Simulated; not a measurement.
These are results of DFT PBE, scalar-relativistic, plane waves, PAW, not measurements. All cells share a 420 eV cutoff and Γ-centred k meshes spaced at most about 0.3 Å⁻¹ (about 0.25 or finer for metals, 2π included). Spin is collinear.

Temperature and zero-point effects are left out.

Compare these two cells of Co3W2, each relaxed at this level.

A. (opposed, unequal moments (Co +0.5, Co -0.8 μB) on the magnetic atoms, averaged by element; signs in the order of the file + + − 0 0)

```xyz
5
Lattice="2.0803 1.2011 4.2706 -2.0803 1.2011 4.2706 0.0000 -2.4021 4.2706" Properties=species:S:1:pos:R:3 pbc="T T T"
Co    0.0000    0.0000    5.1911
Co    0.0000    0.0000    7.6206
Co    0.0000    0.0000    0.0000
W     0.0000    0.0000    2.7171
W     0.0000    0.0000   10.0947
```

B. (parallel moments up to 1.5 μB)

```xyz
5
Lattice="-1.5388 1.5388 6.8038 1.5388 -1.5388 6.8038 1.5388 1.5388 -6.8038" Properties=species:S:1:pos:R:3 pbc="T T T"
Co    0.0000    0.0000    9.5228
Co    0.0000    0.0000    4.0848
Co    0.0000    0.0000    6.8038
W     0.0000    0.0000   12.1023
W     0.0000    0.0000    1.5053
```

Problem. Which is lower in energy, and by how much?

Solution. B is lower, by 82 meV/atom. A has Co and W ordered on bcc sites, space group R-3m (No. 166), 12.8 Å³/atom and no gap on its mesh; B has space group I4/mmm (No. 139), 12.9 Å³/atom and no gap. Counting all near atoms (those within 1.25 times the shortest distance at each site; a plus sign parts nearer from farther groups; a slash parts the counts of unlike sites), A has Co 14/8+6, W 14 and B has Co 10+4, W 9+5. Their magnetic states differ too, which can make part of the margin. Even the lower one lies +0.13 eV/atom against the reference forms of the elements (uncorrected), so neither is stable at this level. Both come from invented guesses.

These runs have no spin–orbit coupling, which can matter for W. The magnetic state reached may not be the lowest. Cells relaxed within their symmetry can be saddle points. Some structure types and database cells were kept out of the candidates from the start, so a known form may be missing.
